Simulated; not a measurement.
**Structure relaxation of TaGa2**

All numbers below come from DFT PBE, scalar-relativistic, plane waves, PAW. Cutoff 420 eV, Γ-centred k mesh, Gaussian smearing, no spin polarisation in the final step.

TaGa2 was placed on the cubic Laves (C15) structure type (Fd-3m, No. 227), with Ta in place of Mg, Ga in place of Cu, at a guessed volume.

```
Ta Ga
1.0
     0.00000    3.73919    3.73919
     3.73919    0.00000    3.73919
     3.73919    3.73919    0.00000
Ta Ga
2 4
Direct
  0.00000 0.00000 0.00000
  0.25000 0.25000 0.25000
  0.62500 0.62500 0.62500
  0.12500 0.62500 0.62500
  0.62500 0.62500 0.12500
  0.62500 0.12500 0.62500
```

Cell and atoms relax at zero pressure; the relaxation can't lower the symmetry of the start. After a coarse first stage the cell is made exact in the group found at 0.06 Å.

Energies over the elements count from the elements' standard structures at the same level, with no empirical corrections.

**Question.** Describe the relaxed structure.

**Answer.** It keeps Fd-3m (No. 227). The result has the cubic Laves (C15) structure. Conventional cell: a = 7.247 Å. Ta is coordinated by 12 Ga at 3.00 Å and 4 Ta at 3.14 Å; around Ga lie 6 Ga at 2.56 Å and 6 Ta at 3.00 Å.

```xyz
6
Lattice="0.0000 3.6235 3.6235 3.6235 0.0000 3.6235 3.6235 3.6235 0.0000" Properties=species:S:1:pos:R:3 pbc="T T T"
Ta    0.0000    0.0000    0.0000
Ta    1.8118    1.8118    1.8118
Ga    4.5294    4.5294    4.5294
Ga    4.5294    2.7176    2.7176
Ga    2.7176    2.7176    4.5294
Ga    2.7176    4.5294    2.7176
```

**Question.** What are its volume, energy, density and gap?

**Answer.** The volume per atom is 15.86 Å³. The density is 11.18 g/cm³ and the energy over the elements is 0.06 eV/atom. The gap on the 10×10×10 mesh is 0 eV (a metal).

The final run used a 10×10×10 mesh on its 6-atom cell and 0.10 eV smearing. The k mesh leaves about 4 meV/atom of noise in metals. Spin–orbit coupling is left out. A later test with randomly moved atoms lowered the energy by 245 meV/atom on a coarse mesh, so it isn't stable against such moves and is likely a saddle point held by symmetry. The steps took about 26 core-seconds in all.

Cost: 6 runs of about 8.6 core-minutes in all, on Intel Xeon 6975P-C (Granite Rapids) (shared hosts).